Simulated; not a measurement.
Set up this calculation, as the native input.

```yaml
Task: single point
Functional: PBE
Potentials_or_basis: all-electron LAPW, scalar-relativistic
Cutoff: 253 eV (chosen from the basis error)
Basis_error_allowed: 0.002 eV/atom
k_mesh: 6 × 6 × 6
Occupations: gaussian, width 0.05 eV
Spin: collinear spin, ferromagnetic start
Starting_moments: "[-0.2, 2.2, 0.0, 0.0] μB"
Fixed_moment: 2 μB
```

The system is CrCuSe2.

```xyz
4
Lattice="1.8724 1.0811 6.7977 -1.8724 1.0811 6.7977 0.0000 -2.1621 6.7977" Properties=species:S:1:pos:R:3 pbc="T T T"
Cu    0.0000    0.0000   10.1965
Cr    0.0000    0.0000    0.0000
Se    0.0000    0.0000    5.4388
Se    0.0000    0.0000   14.9542
```

The cell comes from a database or a generator and needn't be the stable form of this composition.

These files were run (other wordings do the same):

input.yaml

```yaml
crystal:
  lattice:
    - [1.87244041, 1.08105397, 6.7976732]
    - [-1.87244041, 1.08105397, 6.7976732]
    - [0.0, -2.16210795, 6.7976732]
  atoms:
    - { symbol: Cu, position: [0.5, 0.5, 0.5], spin: -0.2 }
    - { symbol: Cr, position: [0.0, 0.0, 0.0], spin: 2.2 }
    - { symbol: Se, position: [0.2667, 0.2667, 0.2667] }
    - { symbol: Se, position: [0.7333, 0.7333, 0.7333] }
kpoints:
  mp_grid: { grid: [6, 6, 6] }
scf:
  occupations: { method: gaussian, width: 0.05 }
hamiltonian:
  xc: pbe
  pseudopotentials: { kind: all_electron, lapw: { basis_error: 0.002 } }
magnetization:
  spin_polarized: true
  initial_magnetization: 2.0
  spin_locking: { lock_magnetization: hard }
output:
  forces: true
  stress: true
  eigenvalues: true
```

Potentials or basis: all-electron LAPW, scalar-relativistic.

The run is started by

```bash
$ dft run input.yaml --threads 4 --pin off --max-ram 12288MiB --backend cpu --events-out ev --progress --plain --runs-dir out
```

It gave:

* Pressure: -6.1 GPa
* Largest force: 0.714 eV/Å
* Absolute moment: 3.30 μB per cell
* Site moments: Cu -0.16; Cr +2.52; Se -0.18 μB

Caveat: the total moment is fixed, so each spin has its own Fermi level.

Wall time 2.7 min on 4 threads of Intel(R) Xeon(R) Processor @ 2.50GHz (Skylake/Cascade Lake), on a shared host, peak memory 1.1 GiB.
